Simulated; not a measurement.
**Equation of state of yttrium, omega (AlB2-type)**

Theory: DFT, revPBE, plane waves (420 eV) with PAW, scalar-relativistic. (PAW data from PBE, frozen cores regenerated.)

The cell is scaled uniformly from the relaxed one, with fractional coordinates and shape fixed. Energies are extrapolated to zero smearing, pressures are those at the given smearing. Magnetic state: spin not included.

```
V (Å³/atom)  E − E₀ (meV/atom)  P (GPa)
     29.485               63.1     5.80
     30.825               25.6     3.54
     32.165                5.5     1.62
     33.505                0.1     0.00
     34.846                7.1    -1.37
     36.186               24.6    -2.53
     37.526               51.1    -3.52
```

Question: Fit a third-order Birch-Murnaghan equation.

Answer: V₀ = 33.38 Å³/atom, B₀ = 38 GPa, B₀′ = 3.1.

Cost: 7 timed runs behind this (revPBE equation of state; inputs of 3 atoms) took 1.8 to 2.9 s of wall time each (median 2.3 s), on 2 threads of Arm Neoverse V2. The hosts were shared, so the times are rough. The program was a development build.
